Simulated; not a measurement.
**The Ga atom: HSE06 and PBE0 against PBE**

How do the levels and moments change when part of the exchange is made exact, and what does it cost? PBE is run first for comparison.

Program: an electronic-structure code. Level of theory: DFT, plane waves (420 eV) with PBE-made PAW files, scalar-relativistic; functionals as named at each step. These are calculated values, not measurements.

## 1. The system in its box

A box of 14.0 × 14.4 × 14.8 Å, with unequal sides, keeps the periodic images far apart.

As a file:

```
CELL_PARAMETERS angstrom
14.00000 0.00000 0.00000
0.00000 14.40000 0.00000
0.00000 0.00000 14.80000
ATOMIC_POSITIONS crystal
Ga 0.50000 0.50000 0.50000
```

## 2. PBE single point

The run with PBE.

Input file input.yaml:

```yaml
crystal:
  lattice:
    - [14.0, 0.0, 0.0]
    - [0.0, 14.4, 0.0]
    - [0.0, 0.0, 14.8]
  atoms:
    - { symbol: Ga, position: [0.5, 0.5, 0.5], spin: 1.0 }
  symmetry: { detect: false, time_reversal: true }
hamiltonian:
  xc: pbe
  pseudopotentials:
    kind: paw
    paw:
      Ga: "pseudopotentials/Ga.paw"
basis:
  ecutwfc: 420
  fft_grid_basis: typed
kpoints:
  mp_grid: { grid: [1, 1, 1], shift: [0, 0, 0] }
magnetization:
  spin_polarized: true
scf:
  occupations: { method: fermi_dirac, width: 0.01 }
```

Run with:

```console
$ dft run input.yaml --threads 4 --pin off --max-ram 10240MiB --backend cpu --events-out ev --progress --plain --runs-dir out
```

Output, shortened:

```text
Warning: RAYON_NUM_THREADS=4 ignored (pool sized by the plan → 4); use --threads N
[...]
Pseudopotentials: kind: paw
Pseudopotential: Ga, paw, valence charge 13, recommended cutoff 420 eV (normal), <dir>
Functional definition: PBE
[...]
Crystal: 1 atoms, lattice volume = 2983.680 Å³
Basis set: ecut = 420 eV, 58327 PW (Γ)
Bands: 11, of which v1, the nominal top of the filled ones, is band 7 counted from 1 (6 counted from 0)
Symmetry: 1 space group operations
k-points: 1
[...]
Starting moments: Σ|m| = 1 μB on 1 of 1 site
[...]
SCF iter   1: F=—  HF=-3780.061072 eV  |F-HF|=—  |Δ(HF+E_count)|=         —  Δρ=8.51e-3 (↑8.51e-3 ↓8.41e-3)  dr2=2.24e-4  dr2_m=1.96e0  M=1.000 μB ∫|m|=1.000 μB  β_m=0.30  ethr=1.27e-6  ⟨swp⟩=6.0  Hψ=227  notcnv=0
[...]
spin=Collinear: Resta preconditioning applied to the charge; magnetization (m = ρ↑ − ρ↓) channel mixes plain (no charge-response kernel on spin).
[...]
spin-set hold released at iteration 2 (site moments show no strong build): the magnetisation degrees of freedom join the quasi-Newton model from the next iteration; the mixer history was kept
[...]
Following the negative reading down, search 1: the free energy F (with its fill's electron-count term) along its direction. At the converged state itself: F - F(close) = +1.683e-11 eV
  point 1 (+, 4.0e-4 eV away): F - F(close) = -4.566e-3 eV
  point 2 (+, 1.6e-3 eV away): F - F(close) = -1.551e-2 eV
  point 3 (+, 6.4e-3 eV away): F - F(close) = -3.851e-2 eV
[...]
From beside the converged state, stage 4: an SCF sets out from a point there. Its free energy F lies at F - F(close) = +6.113e-4 eV
[...]
spin=Collinear: Resta preconditioning applied to the charge; magnetization (m = ρ↑ − ρ↓) channel mixes plain (no charge-response kernel on spin).
[...]
SCF iter  29: F=-3780.396483 eV  HF=-3780.396483 eV  |F-HF|=4.11e-10  |Δ(HF+E_count)|=    0.00e0  Δρ=1.53e-7 (↑1.48e-7 ↓1.53e-7)  dr2=1.24e-9  dr2_m=1.78e-10  M=1.000 μB ∫|m|=1.024 μB  ethr=9.51e-12  ⟨swp⟩=2.5  Hψ=103  notcnv=0
[...]
iteration 21: an SCF from beside this close, where the free energy lies 0.0006 eV over it, led to a lower state, with a moment of 1.00 μB
iteration 29: the least curvature of the free energy that was read at this close is 0.007 (0.288 in the run's own bands): near zero (its residual is 0.006), and the free energy falls along no way that was tried (none was if the reading's last walks met no value under 0.05)
SCF converged after 29 iterations
Stability not told: the SCF's own minimisation came to no verdict on its close; the lowest value that the minimisation read is 7.3e-3 (residual 3.7e-5): no lower mode is shown, and none is ruled out
Magnetization: 1.0000 μB (7.0000 up, 6.0000 down)
Absolute magnetization: 1.0296 μB (∫|ρ↑−ρ↓|, with the PAW one-centre terms)
Spin contamination: 0.0021 ħ² per cell (⟨S²⟩ above its minimum at these occupations)
Per-site moments (μB) at R_I (Å): [(0.9996667004325296, 5.775)]
Free energy (F): -3780.396483 eV
[...]
E sigma→0 (E₀):  -3780.396482 eV
Entropy (-TS):   -0.000001 eV (-0.001 meV/atom)
Fermi energy:    -2.711389 eV
[...]
--- Band table (eV) ---
  k-point 0 ↑: bands = ["-19.1277", "-19.1277", "-18.9567", "-18.9567", "-18.8920", "-9.0280", "-2.8404", "-2.5755", "-2.5754", "-0.4380", "0.3850"]
[...]
```

Wall time 97 s (4 threads of Arm Neoverse V2, shared host); peak memory 1.6 GiB.

## 3. HSE06 single point

The run with HSE06.

Edit input.yaml of step 2 so:

```diff
@@ -9,3 +9,3 @@
 hamiltonian:
-  xc: pbe
+  xc: hse06
   pseudopotentials:
```

Run with:

```console
$ dft run input.yaml --threads 4 --pin off --max-ram 10240MiB --backend cpu --events-out ev --progress --plain --runs-dir out
```

Output, shortened:

```text
Warning: RAYON_NUM_THREADS=4 ignored (pool sized by the plan → 4); use --threads N
[...]
[... 2 set-up lines as earlier in the session ...]
Functional definition: HSE06
[...]
Crystal: 1 atoms, lattice volume = 2983.680 Å³
Basis set: ecut = 420 eV, 58327 PW (Γ)
Bands: 11, of which v1, the nominal top of the filled ones, is band 7 counted from 1 (6 counted from 0)
[... 1 set-up line as earlier in the session ...]
k-points: 1
[...]
Starting moments: Σ|m| = 1 μB on 1 of 1 site
[...]
SCF iter   1: F=—  HF=-3780.061116 eV  |F-HF|=—  |Δ(HF+E_count)|=         —  Δρ=8.50e-3 (↑8.50e-3 ↓8.42e-3)  dr2=1.49e-4  dr2_m=1.96e0  M=1.000 μB ∫|m|=1.000 μB  β_m=0.30  ethr=1.88e-6  ⟨swp⟩=20.0  Hψ=236  notcnv=4  reapply=2
[...]
this state was not tested for a lower state beside it, because the functional holds exact exchange (a hybrid, or Hartree-Fock), whose exchange loop this test does not read (fock_operator); the stability check (scf.self_checks: high) cannot read this state: a pseudopotential is PAW: the [...]
hybrid SCF converged: 2 outer / 10 inner (+18 warm-up), last move |dexx| = 1.59e-7 eV, tail = 4.79e-8 eV
Magnetization: 1.0000 μB (7.0000 up, 6.0000 down)
Absolute magnetization: 1.0389 μB (∫|ρ↑−ρ↓|, with the PAW one-centre terms)
Spin contamination: 0.0035 ħ² per cell (⟨S²⟩ above its minimum at these occupations)
Per-site moments (μB) at R_I (Å): [(0.9997780080253904, 5.775)]
Free energy (F): -3780.803730 eV
Frozen-core exchange: fock
[...]
E sigma→0 (E₀):  -3780.803730 eV
Fermi energy:    -2.725161 eV
[...]
--- Band table (eV) ---
  k-point 0 ↑: bands = ["-22.0600", "-22.0599", "-21.8916", "-21.8916", "-21.8320", "-9.6753", "-3.2871", "-2.1564", "-2.1562"]
[...]
  guard bands above this table: 2 of the run's 11 bands. The solve was not asked for them (output.publish_guard_bands: true or output.eigenvalues: true publishes all)
```

Wall time 15 s (4 threads of Arm Neoverse V2, shared host); peak memory 2.4 GiB.

[end of part 1 of 2]
